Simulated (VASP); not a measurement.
Runs of VASP 6.6.1 on PtCl2. Symmetry: Fm-3m, No. 225, cubic system. The conventional cell has a = 6.256 Å, b = 6.256 Å, c = 6.256 Å, α = 90.00°, β = 90.00°, γ = 90.00°. Around Pt (site symmetry m-3m) lie 8 Cl at 2.71 Å. Around Cl (site symmetry -43m) lie 4 Pt at 2.71 Å. The cell comes from a database or a generator and needn't be the stable form of this composition.

| spin | U | fixed moment (μB) | gap on the mesh (eV) | pressure (GPa) | moment (μB) |
| --- | --- | --- | --- | --- | --- |
| collinear, ferromagnetic start | Pt d U = 3 eV | - | none | -3.2 | 2.00 |
| collinear, random start | Pt d U = 3 eV | - | none | -3.2 | 2.00 |
| off | Pt d U = 8 eV | - | none | (a) | - |
| collinear, zero start | Pt d U = 3 eV | - | none | -5.1 | 0.00 |
| off | Pt d U = 3 eV | - | none | -5.1 | - |
| collinear, ferromagnetic start | Pt d U = 3 eV | 2 | - | -3.2 | 2.00 |
| collinear, random start | Pt d U = 8 eV | - | none | -4.4 | 2.00 |

Alike in all rows: task single point; level PBEsol+U; potentials or basis VASP PAW PBE potentials, release 64 (Pt, Cl); cell as given; k mesh 5 × 5 × 5; cutoff (eV) 520; smearing gaussian 0.05 eV.

Question: Estimate the missing entries.

Answer: (a) -7.1.

Caveats: the PAW data sets were made with another functional, which shifts forces and pressure a little; U without spin polarisation on a metal has little footing (some runs); the moment is held away from its start (some runs); the total moment is fixed, so each spin has its own Fermi level (some runs).

A k mesh can miss the band edges, and the runs leave out spin-orbit coupling on Pt.

A gap of «none» marks a metal or a gap under the smearing width.

Runs at the PBE level aren't shown here.

Timing: 7 timed runs behind this (PBEsol+U single point; inputs of 3 atoms) took 8.3 to 29 s of wall time each (median 22 s), on one MPI rank of Intel Xeon 6975P-C (Granite Rapids). Launch command: `mpirun -np 1 vasp_std > vasp.out`. The hosts were shared, so the times are rough.
